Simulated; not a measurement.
# Polarity and tunnelling in HfN/GaN/Sc, part 3 of 6

Wanted: the change of resistance of HfN/GaN/Sc with the barrier's polarity. The lower electrode is HfN rock salt(111), the upper one Sc hcp(0001); the barrier is GaN zinc blende(111) (whole bilayers). In the first transport cell, after relaxation, the nearest pair of electrode and barrier is Hf–N at 2.11 Å, along the normal, at the lower face and Sc–Ga at 3.10 Å, at a slant, at the upper one. All share a net of side 3.203 Å, which strains the lower electrode by +0.0 %, the upper one by -3.5 % and the barrier by -0.4 %, against typed lattice constants near PBE's. The first steps treat the bulk electrodes alone.

PBE DFT, plane waves, PAW files (the session's first sound run).

So far. Step 4 (Relaxation, polarity N face on the lower electrode): The largest force component on a free atom ends at 0.0055 eV/Å. At one or more of this run's solves the program warned of density in the dipole ramp over its bound, where dipole, forces and levels can be off.

**5. T(E) of the junction, polarity N face on the lower electrode, gap between the electrodes 13.26 Å**

This step: PBE DFT, plane waves, PAW files; ballistic transmission by layer matching between semi-infinite leads.

System of this step: HfN/GaN/Sc. The cell holds 30 atoms: 6 Hf, 9 N, 4 Ga and 11 Sc. Cell: a = 3.203 Å, b = 3.203 Å, c = 66.772 Å, α = 90.0°, β = 90.0°, γ = 120.0°. Regions: left electrode, 11 atoms (6 Hf and 5 N); barrier, 8 atoms (4 N and 4 Ga); right electrode, 11 atoms (11 Sc). Vacuum lies along c.

The relaxed core is set between ideal electrode layers (this cell holds 8 atomic planes between the electrodes; where that differs from the relaxed slab, whole periods were copied in or cut out without a new relaxation), which the solver continues as semi-infinite leads. A wide energy window on a coarse mesh (12×12) shows where the Fermi level lies against the barrier's bands; the projected density of states shows how far the metals' states reach in.

File input.yaml:

```yaml
crystal:
  lattice:
    - [3.203, 0.0, 0.0]
    - [-1.6015, 2.7738793683, 0.0]
    - [0.0, 0.0, 66.7724053534]
  atoms:
    - { symbol: Hf, position: [0.66666667, 0.33333333, 0.1048337253] }
    - { symbol: "N", position: [0.0, 0.0, 0.1245657987] }
    - { symbol: Hf, position: [0.33333333, 0.66666667, 0.1442978722] }
    - { symbol: "N", position: [0.66666667, 0.33333333, 0.1640299456] }
    - { symbol: Hf, position: [0.0, 0.0, 0.183762019] }
    - { symbol: "N", position: [0.33333333, 0.66666667, 0.2034940925] }
    - { symbol: Hf, position: [0.66666667, 0.33333333, 0.2232261659] }
    - { symbol: "N", position: [0.0, 0.0, 0.2429582393] }
    - { symbol: Hf, position: [0.33333333, 0.66666667, 0.2626903128] }
    - { symbol: "N", position: [0.66666667, 0.33333333, 0.2824223862] }
    - { symbol: Hf, position: [0.0, 0.0, 0.2996262268] }
    - { symbol: "N", position: [0.0, 0.0, 0.3312835974] }
    - { symbol: Ga, position: [0.33333333, 0.66666667, 0.3414829271] }
    - { symbol: "N", position: [0.33333333, 0.66666667, 0.370645375] }
    - { symbol: Ga, position: [0.66666667, 0.33333333, 0.3809927912] }
    - { symbol: "N", position: [0.66666667, 0.33333333, 0.4101037171] }
    - { symbol: Ga, position: [0.0, 0.0, 0.4204757605] }
    - { symbol: "N", position: [0.0, 0.0, 0.4496271557] }
    - { symbol: Ga, position: [0.33333333, 0.66666667, 0.4610489607] }
    - { symbol: Sc, position: [0.66666667, 0.33333333, 0.4982612882] }
    - { symbol: Sc, position: [0.0, 0.0, 0.537947613] }
    - { symbol: Sc, position: [0.66666667, 0.33333333, 0.5776385754] }
    - { symbol: Sc, position: [0.0, 0.0, 0.6173295378] }
    - { symbol: Sc, position: [0.66666667, 0.33333333, 0.6570205002] }
    - { symbol: Sc, position: [0.0, 0.0, 0.6967114626] }
    - { symbol: Sc, position: [0.66666667, 0.33333333, 0.736402425] }
    - { symbol: Sc, position: [0.0, 0.0, 0.7760933875] }
    - { symbol: Sc, position: [0.66666667, 0.33333333, 0.8157843499] }
    - { symbol: Sc, position: [0.0, 0.0, 0.8554753123] }
    - { symbol: Sc, position: [0.66666667, 0.33333333, 0.8951662747] }
kpoints:
  mp_grid: { grid: [12, 12, 1] }
scf:
  occupations: { method: fermi_dirac, width: 0.1 }
  max_iter: 150
hamiltonian:
  xc: pbe
output:
  transmission:
    kmesh: [12, 12]
    e_range: [-2, 3]
    de: 0.1
    leads: [[4, 6], [24, 26]]
  dos: { projected: true, e_range: [-6, 5], de: 0.05 }
  write_potential: true
  write_density: true
  volumetric_format: npy
  elf: true
```

Started as:

```bash
$ dft run input.yaml --threads 4 --pin off --max-ram 10240MiB --backend cpu --events-out ev --progress --plain --runs-dir out
```

Numbers of over 12 decimals in the logs are rounded to 6 here.

The log of the run:

```text
[...]
Crystal: 30 atoms, lattice volume = 593.255 Å³
Basis set: ecut = 420 eV, 11755 PW (Γ)
Bands: 225, of which v1, the nominal top of the filled ones, is band 187 counted from 1 (186 counted from 0)
Symmetry: 6 space group operations
[...]
k-points: 19 of 144 (time reversal used)
[...]
SCF iter   1: F=—  HF=-136430.052314 eV  |F-HF|=—  |Δ(HF+E_count)|=         —  Δρ=2.45e-2  dr2=1.43e3  ethr=1.77e-3  ⟨swp⟩=7.6  Hψ=16984  notcnv=0  defer=2
[...]
SCF iter  12: F=-136428.065293 eV  HF=-136428.065293 eV  |F-HF|=1.25e-8  |Δ(HF+E_count)|=   1.14e-8  Δρ=7.85e-7  dr2=1.44e-8  ethr=2.67e-11  ⟨swp⟩=10.8  Hψ=14501  notcnv=0
SCF 1 converged in 12 iterations: F = -136428.065293 eV  dr2 = 1.44e-8
[...]
transmission: 106 of 1045 steps passed
transmission: 210 of 1045 steps passed
[...]
transmission: 1045 of 1045 steps passed
WARN: The output density's exchange-correlation potential varies sharply where the density is thin. Do not read a vacuum level from v_tot or v_xc, or from such a field of the output density. On a cell that repeats whose density bears no net charge and no dipole along the vacuum's axis use v_es (v_loc + v_h of the components); under efield.dipole_correction with no amplitude use v_es + v_field, which holds any externa [...]
SCF converged after 12 iterations
Free energy (F): -136428.065293 eV
[...]
Internal energy: -136427.145971 eV  (E = F + TS)
E sigma→0 (E₀):  -136427.605632 eV
Entropy (-TS):   -0.919323 eV (-30.644 meV/atom)
Fermi energy:    10.674591 eV
[...]
--- Band table (eV; the first three rows and the last of 19) ---
  k-point 0: bands = [... 183 lower, 10.7569, 10.8219, 10.9391, 10.9690, 11.0320, 11.0320, 11.0520, 11.1885, ... 34 higher]
  k-point 1: bands = [... 183 lower, 10.7551, 10.8319, 10.8453, 10.8798, 10.9843, 11.0426, 11.1405, 11.1956, ... 34 higher]
  k-point 2: bands = [... 183 lower, 10.6320, 10.7263, 10.8296, 10.8635, 11.0445, 11.1897, 11.2385, 11.2653, ... 34 higher]
  k-point 18: bands = [... 183 lower, 10.3081, 10.3459, 10.3825, 10.4416, 10.4741, 10.6894, 10.7238, 10.7385, ... 34 higher]
--- Transmission ---
  basis      : 85 plane waves across, 55 finite elements along
  points     : 19, standing for a mesh of 12 x 12
  energies   : 51 from -2.000000 to 3.000000 eV about the Fermi level, 0.100000 eV apart; the leads are filled to 0.000000 eV, and channels, transmission and decay are at 0.000000 eV
  crystal 0  : Hf1N1, at the sites [4, 6], period 2.6351 Å, over 13.18 Å; its Hamiltonian steps by up to 97.0 meV: too much for a lead, lay more layers or, if its atoms are ordered, name the step of that order
    offset         : up to 0.0000 Å between an atom of the period and one for which it stands
    channels       : 1.375000e0 a spin
    conductance    : none, the energies end too early or step too widely for 300 K: set another output.transmission.e_range or a lower de, or, where they end at an eighth of basis.ecutwfc, a higher one
    slowest decay  : 0.2992 /Å at (0.3333, 0.3333)
  crystal 1  : Sc2, at the sites [24, 26], period 5.3005 Å, over 29.15 Å; its Hamiltonian steps by up to 7.1 meV
[...]
channels       : 1.416667e0 a spin
[...]
slowest decay  : 0.1042 /Å at (0.3333, 0.3333)
  junction   : crystal 0 to crystal 1, 14.76 to 41.85 Å
    transmission   : 1.313306e-3 a spin
[...]
```

It took 4.3 min on 4 threads of Arm Neoverse V2, shared host; peak memory 4.5 GiB.

The column dr2 measures how far the density is from self-consistency, as an energy; F and HF (Harris–Foulkes) agree once it is small.

Numbers from this step:

* free energy: -136428.0653 eV
* Fermi energy: 10.67 eV
* level to which the leads are filled: 0 eV from the Fermi level
* transmission at the Fermi level (a spin, zone mean): 0.001313
* channels of the lower lead: 1.375
* channels of the upper lead: 1.417
* potential step in the lower lead: 97 meV
* potential step in the upper lead: 7.1 meV

One spin. The transmission, zone mean by energy, zero at the Fermi level:

| energy (eV) | transmission, zone mean |
| --- | --- |
| -2.00 | 0.00433 |
| -1.90 | 0.00722 |
| -1.70 | 0.00229 |
| -1.60 | 0.0261 |
| -1.50 | 0.00911 |
| -1.30 | 0.00483 |
| -1.20 | 0.00398 |
| -1.10 | 0.00373 |
| -0.90 | 0.00223 |
| -0.80 | 0.00203 |
| -0.60 | 0.00110 |
| -0.50 | 0.00124 |
| -0.40 | 8.7e-4 |
| -0.20 | 0.00137 |
| -0.10 | 0.00124 |
| 0.00 | 0.00131 |
| 0.20 | 0.00116 |
| 0.30 | 0.00150 |
| 0.40 | 6.0e-4 |
| 0.60 | 7.0e-4 |
| 0.70 | 8.9e-4 |
| 0.80 | 0.00102 |
| 1.00 | 0.00239 |
| 1.10 | 0.00241 |
| 1.20 | 0.00399 |
| 1.40 | 0.00404 |
| 1.50 | 0.00752 |
| 1.60 | 0.00947 |
| 1.70 | 0.0316 |
| 1.80 | 0.0192 |
| 1.90 | 0.0115 |
| 2.10 | 0.00407 |
| 2.20 | 0.00614 |
| 2.30 | 0.00966 |
| 2.40 | 0.0189 |
| 2.50 | 0.0102 |
| 2.60 | 0.00937 |
| 2.70 | 0.0186 |
| 2.90 | 0.0376 |
| 3.00 | 0.0474 |

One spin. The open channels, zone mean by energy, zero at the Fermi level:

| energy (eV) | lower lead | upper lead |
| --- | --- | --- |
| -2.00 | 0.438 | 0.632 |
| -1.90 | 0.521 | 0.632 |
| -1.70 | 0.521 | 0.75 |
| -1.60 | 0.729 | 0.833 |
| -1.50 | 0.729 | 0.812 |
| -1.30 | 0.729 | 0.771 |
| -1.20 | 0.729 | 0.771 |
| -1.10 | 0.812 | 0.75 |
| -0.90 | 0.812 | 0.667 |
| -0.80 | 1.02 | 0.562 |
| -0.60 | 1.10 | 0.646 |
| -0.50 | 1.10 | 0.604 |
| -0.40 | 1.19 | 0.660 |
| -0.20 | 1.33 | 1.09 |
| -0.10 | 1.33 | 1.25 |
| 0.00 | 1.38 | 1.42 |
| 0.20 | 1.29 | 0.792 |
| 0.30 | 1.42 | 0.590 |
| 0.40 | 1.5 | 0.701 |
| 0.60 | 1.71 | 0.493 |
| 0.70 | 1.58 | 0.660 |
| 0.80 | 1.62 | 0.660 |
| 1.00 | 1.71 | 1.09 |
| 1.10 | 1.67 | 1.38 |
| 1.20 | 1.75 | 1.57 |
| 1.40 | 1.62 | 1.11 |
| 1.50 | 1.92 | 0.819 |
| 1.60 | 1.97 | 0.438 |
| 1.80 | 1.67 | 0.826 |
| 1.90 | 1.81 | 0.785 |
| 2.10 | 2.02 | 0.993 |
| 2.20 | 1.94 | 1.08 |
| 2.30 | 2.23 | 1.03 |
| 2.50 | 2.40 | 0.993 |
| 2.60 | 2.56 | 1.20 |
| 2.70 | 2.73 | 1.22 |
| 2.90 | 2.73 | 1.17 |
| 3.00 | 3.02 | 1.05 |

Transmission over k1 and k2. At 0.0000 eV from the Fermi level.

Ten even steps from '_' (0.00 × 1e-3) to '@' (7.96 × 1e-3):
```
....--____--....________
__--@@..__..@@--________
::__..==____==..__::____
________..__..__________
..--..____________..--..
__..@@==..______..==@@..
....--..____________..--
____________..__..______
::____::__..==____==..__
__________--@@..__..@@--
..________....--____--..
__..__::__..__..__::__..
```
Columns: k1 (b1) from -0.5 to 0.417; rows upwards: k2 (b2) from -0.5 to 0.417.

Open channels of the lower lead over k1 and k2. At 0.0000 eV from the Fermi level.

Ten even steps from '0' (0.00) to '9' (3.00):
```
333663333333
333363333303
663366336633
366636366633
333669966333
333339993333
333366996633
333666363666
633663366336
330333336333
333333336633
333633333633
```
Columns: k1 (b1) from -0.5 to 0.417; rows upwards: k2 (b2) from -0.5 to 0.417.

Open channels of the upper lead over k1 and k2. At 0.0000 eV from the Fermi level.

Ten even steps from '0' (0.00) to '9' (2.00):
```
995995999999
955555559909
995555559999
995555555999
955550055559
995550005559
995555005555
999955555559
999995555559
990995555555
999999959959
999999999999
```
Columns: k1 (b1) from -0.5 to 0.417; rows upwards: k2 (b2) from -0.5 to 0.417.

Projected DOS an atom over height of the atomic layer and energy from the Fermi level. Layers: Hf N Hf N Hf N Hf N Hf N Hf N Ga N Ga N Ga N Ga Sc Sc Sc Sc Sc Sc Sc Sc Sc Sc Sc; projections on atoms miss part of the total, and the computed bands can run out at the top of the range; a column is the mean of 2 neighbouring layers, the last of those left over.

Ten even steps from '0' (0.00 states/eV) to '9' (2.31 states/eV), each cell a mean:
```
311121000487779
321121000476665
211111000399998
111111000578778
111112000133337
301112000466668
301011000377778
211111000255544
211111001344444
100001001233333
210000012233333
000001122122222
000001222111111
000002332111111
000003232111111
000003222100000
011003222000000
222212222000000
322312211000000
644532211000000
577762000000000
356561001000000
```
Columns: height of the atomic layer (Å) from 7.66 to 58.5 (not evenly spaced); rows upwards: energy from the Fermi level (eV) from -6 to 2.25.

Valence density in the ca plane at fractional y = 0.000, with atoms of N and Hf and Ga and Sc within 0.2 Å of it. It is the smooth field of the valence electrons, not physical close to the nuclei.

Ten steps, logarithmic in the rise over the least value, from '0' (0 e/Å³) to '9' (38 e/Å³), each cell a mean:
```
00000000026862234431000000000014664200000000
00000000012321122221000000000002332000000000
01111000011100001111000000000000010000001000
01221100111000000011000011100000000000011100
01111000111100000111000001100000000000011100
00110000011110011111000000000001221000000000
00000000014541123321000000000013553100000000
00000000027973244431000000000014665200000000
```
Columns run along c (16.0 Å, from fractional 0.36 to 0.60 of the cell), rows up along a (3.2 Å). Atoms in or near the plane, at fractional coordinates: Ga at (0.42, 0.00), N at (0.45, 0.00), Sc at (0.54, 0.00).

Electrostatic potential energy in the ca plane at fractional y = 0.000, with atoms of N and Hf and Ga and Sc within 0.2 Å of it. With pseudopotentials it is smooth inside the atoms' cores, unlike the true potential.

Ten even steps from '0' (-39 eV) to '9' (13 eV), each cell a mean:
```
99961038999984121377202899999999999755557610
88887688888987423589867999999999999865579976
77788987778888777899998889999888999998899999
65678987667889988999987789999877899999999999
76678987667899888999998789999878999999999999
87888888778888655789988899999989999987789999
98884268889985212478525899999999999855568843
99960018999974122267101799999999999655557500
```
Columns run along c (16.0 Å, from fractional 0.22 to 0.46 of the cell; values clipped at the 3rd and 97th percentile), rows up along a (3.2 Å). Atoms in or near the plane, at fractional coordinates: N at (0.24, 0.00), Hf at (0.30, 0.00), N at (0.33, 0.00), Ga at (0.42, 0.00), N at (0.45, 0.00).

ELF in the ca plane at fractional y = 0.000, with atoms of N and Hf and Ga and Sc within 0.2 Å of it. It is the smooth field of the valence electrons, not physical close to the nuclei.

Ten even steps from '0' (0.02) to '9' (0.79), each cell a mean:
```
00000000120002796795112234687238658415777774
12222101232122589984223211235314775124322244
35642113565321245532344211113431111243111113
57753224687520011222355213212564223552123113
57753213677421123222355212112542112452112113
24432112443222468853234211124311442133211124
00111001221012699995112222456226887225544454
00000000120102792496101346787238428515888884
```
Columns run along c (16.0 Å, from fractional 0.36 to 0.60 of the cell), rows up along a (3.2 Å). Atoms in or near the plane, at fractional coordinates: Ga at (0.42, 0.00), N at (0.45, 0.00), Sc at (0.54, 0.00).

At the Fermi level the transmission is 0.0013, as a zone mean for one spin on this coarse mesh. At the Fermi level the layers of this cell's barrier hold from 0.0056 to 0.26 states an eV and atom. In the worse lead the potential repeats within 97 meV, which the program flags as too much for a lead, so G carries that doubt.

(Part 3 of 6 ends here.)

[Logs are printed without paths, hosts, clocks, repeated set-up lines and the standing remarks that a program may print on its own settings, such as how far it seeks lower states.]

[Hosts, paths, dates, database ids (printed as entryN), source tags and the programs' standing remarks are cut or masked in the printed files.]
